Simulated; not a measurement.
**Two states of CoCl2**

```
Co Cl
1.0
     5.84472    0.00000    0.00000
     0.00000    5.84472    0.00000
     0.00000    0.00000    3.84204
Co Cl
2 4
Direct
  0.00000 0.00000 0.00000
  0.50000 0.50000 0.50000
  0.30400 0.30400 0.00000
  0.69600 0.69600 0.00000
  0.80400 0.19600 0.50000
  0.19600 0.80400 0.50000
```

Single point with PBE, with U_eff = 5.09 eV on Co d (all-electron-ortho-atomic projectors). Cutoff 420 eV, PAW datasets, 4×4×6 Γ-centred k mesh, gaussian filling (width 0.0344 eV).

State A: Co1 up, Co2 up (collinear spin). State B: Co1 up, Co2 down (collinear spin).

Q: Which state is lower, and how do they differ?

A: State B is lower by 7.0 meV an atom at zero smearing.

```csv
state,free energy (meV/atom),largest moment in a small sphere (μB),net moment (μB/cell),gap on mesh (eV),pressure (GPa),largest force (eV/Å)
A,7.0,2.73,6.00,2.74,-1.4,0.13
B,0.0,2.70,0.00,2.94,-1.6,0.13
```

Origin: a known structure type with other elements, at an estimated volume, so it need not be a known compound. Caveats: gaps of Fe, Co and Ni magnets come out low on these datasets.

Time and hardware: of two timed runs behind this (inputs of 6 atoms), the shorter needed 59 s of wall time and the longer 85 s, on one thread (processor not recorded). The program was a development build.
